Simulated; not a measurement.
A crystal relaxed with r2SCAN in a PAW code has space group I-42d (No. 122) and a = 5.308 Å, c = 10.178 Å.

| atom | site | x | y | z |
| --- | --- | --- | --- | --- |
| Xx | 4a | 0.0000 | 0.0000 | 0.0000 |
| As | 8d | 0.1974 | 0.2500 | 0.1250 |
| Al | 4b | 0.5000 | 0.5000 | 0.0000 |

r2SCAN gives a direct gap of 1.14 eV at Γ. With HSE06 the gap is 1.46 eV and direct, at Γ. The PBE gap is direct at Γ: 0.85 eV. Meshes: r2SCAN 8×8×8, HSE06 4×4×4, PBE 8×8×8.

Question: Which element is Xx?
A. B
B. Tl
C. Ga
D. In

Answer: A. Xx is B: AlBAs2 as one 8-atom ordering (I-42d) on the zincblende lattice. B is surrounded by 4 As at 2.12 Å; As is surrounded by 2 B at 2.12 Å and 2 Al at 2.44 Å; Al is surrounded by 4 As at 2.44 Å.

Note: simulated data, non-magnetic, for a generated structure that need not be the stable one.

The runs are scalar-relativistic, without spin-orbit coupling.

The meshes of the hybrids are coarse, so their gaps aren't converged to the digits shown.

Time and hardware: 6 timed runs behind this (inputs of 8 atoms) took 25 s to 5.1 min of wall time each (median 68 s), on 4 threads of Intel Xeon at 2.5 GHz (Skylake/Cascade Lake). The hosts were shared with other jobs. The program was a development build.
